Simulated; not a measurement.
# ZrN: equation of state with PBE

The system is ZrN.

```
Zr N
1.0
     3.13664    0.00000    0.00000
    -1.56832    2.71641    0.00000
     0.00000    0.00000    2.91869
Zr N
1 1
Cartesian
  1.5683 0.9055 0.0000
  0.0000 1.8109 1.4593
```

The cell was built by a generator and needn't be a form met in nature.

```json
{
 "Program": "unnamed code",
 "Task": "equation of state",
 "Functional": "PBE",
 "Potentials or basis": "built-in PAW",
 "Cutoff": "420 eV",
 "Density cutoff": "1680 eV",
 "k mesh": "10 × 10 × 9",
 "Occupations": "fermi-dirac, width 0.05 eV",
 "Spin": "no spin polarisation"
}
```

```yaml
Equilibrium_volume: 12.44 Å³/atom
Bulk_modulus_at_fixed_shape_and_positions: 223 GPa
Pressure_derivative_of_the_bulk_modulus: 4.1
```

Energy against volume, from the lowest point:
```tsv
volume (Å³/atom)	energy (meV/atom)
11.688	35.05
11.937	15.10
12.186	3.72
12.434	0.00
12.683	3.23
12.932	12.76
13.180	27.91
```

All runs of the series together: 21 s on 2 threads of Intel(R) Xeon(R) Processor @ 2.50GHz (Skylake/Cascade Lake), with other jobs on the host.

Caveat: the cell was scaled at fixed shape and fractional positions, which overstates the stiffness of a crystal with free parameters, most of all of layers and chains.
